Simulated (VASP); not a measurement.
# SnGe in VASP: one cell, several levels of theory

An exercise on one series of results from a longer session: the logs are not shown, and one member is left open.

Code: VASP 6.6.1. PAW datasets, plane waves. No spin polarisation. The prototype was imposed, so other structures may be more stable.

## The cell

The cell comes from an earlier relaxation with r2SCAN in another program.

It is cubic, F-43m (No. 216); a = 6.131 Å in the conventional setting, 28.81 Å³ an atom. Sn has 4 Ge at 2.65 Å; Ge has 4 Sn at 2.65 Å.

As a file:

```cif
data_structure
_symmetry_space_group_name_H-M 'F-43m'
_symmetry_Int_Tables_number 216
_cell_length_a 6.1312
_cell_length_b 6.1312
_cell_length_c 6.1312
_cell_angle_alpha 90.000
_cell_angle_beta 90.000
_cell_angle_gamma 90.000
_cell_volume 230.48
loop_
_atom_site_label
_atom_site_type_symbol
_atom_site_symmetry_multiplicity
_atom_site_Wyckoff_symbol
_atom_site_fract_x
_atom_site_fract_y
_atom_site_fract_z
_atom_site_occupancy
Sn1 Sn 4 a 0.00000 0.00000 0.00000 1
Ge1 Ge 4 d 0.25000 0.25000 0.75000 1
```

The first run:

The input, INCAR:

```
ENCUT = 520.000000
SIGMA = 0.020000
EDIFF = 1.00e-07
GGA = PE
PREC = Accurate
IBRION = -1
ISIF = 2
ISMEAR = -1
NBANDS = 21
NELM = 120
NSW = 0
LASPH = .TRUE.
LCHARG = .FALSE.
LWAVE = .FALSE.
LREAL = .FALSE.
```

The input, KPOINTS:

```
KPOINTS created by Atomic Simulation Environment
0
Gamma
8 8 8
0 0 0
```

The input, KPOINTS_OPT:

```
special points
6
Reciprocal
0.0000000000 0.0000000000 0.0000000000 1
0.5000000000 0.0000000000 0.5000000000 1
0.5000000000 0.2500000000 0.7500000000 1
0.3750000000 0.3750000000 0.7500000000 1
0.5000000000 0.5000000000 0.5000000000 1
0.6250000000 0.2500000000 0.6250000000 1
```

The input, POSCAR:

```
Sn Ge
 1.0000000000000000
     0.0000000000000000    3.0655891980195684    3.0655891980195684
     3.0655891980195684    0.0000000000000000    3.0655891980195684
     3.0655891980195684    3.0655891980195684    0.0000000000000000
 Sn  Ge
   1   1
Cartesian
  0.0000000000000000 -0.0000000000000000 -0.0000000000000000
  1.5327945990097842  1.5327945990097842  1.5327945990097842
```

Potentials: the recommended PBE PAW datasets, 28 valence electrons in the neutral cell.

The run is started by

```
$ mpirun -np 1 vasp_std
```

Steps of the session up to this table: PBE; r2SCAN; LDA at this geometry; PBEsol at this geometry; PBE+SOC.

One of the session's tables, all rows but one given; the rest of the session is left out.

| level | gap (eV) |
| --- | --- |
| PBE | -0.05 |
| r2SCAN | 0.00 |
| LDA | -0.17 |
| PBEsol | ? |
| PBE+SOC | -0.19 |

Estimate the missing values for PBEsol.

The run gave: gap (eV): -0.12. In the column «gap (eV)» it lies between LDA (-0.17) and PBE (-0.05).

A negative gap is an overlap of bands.

Cost: 5 timed runs behind this (inputs of 2 atoms) needed 10 to 87 s of wall time each (median 13 s), on one MPI rank of Intel Xeon 6975P-C. Among them: LDA single point, 10 s; PBE single point, 13 s; PBEsol single point, 13 s; r2SCAN single point, 44 s. Launch command of the longest: `mpirun -np 1 vasp_ncl`. Each time covers all that its run computed. The hosts were shared with other jobs.
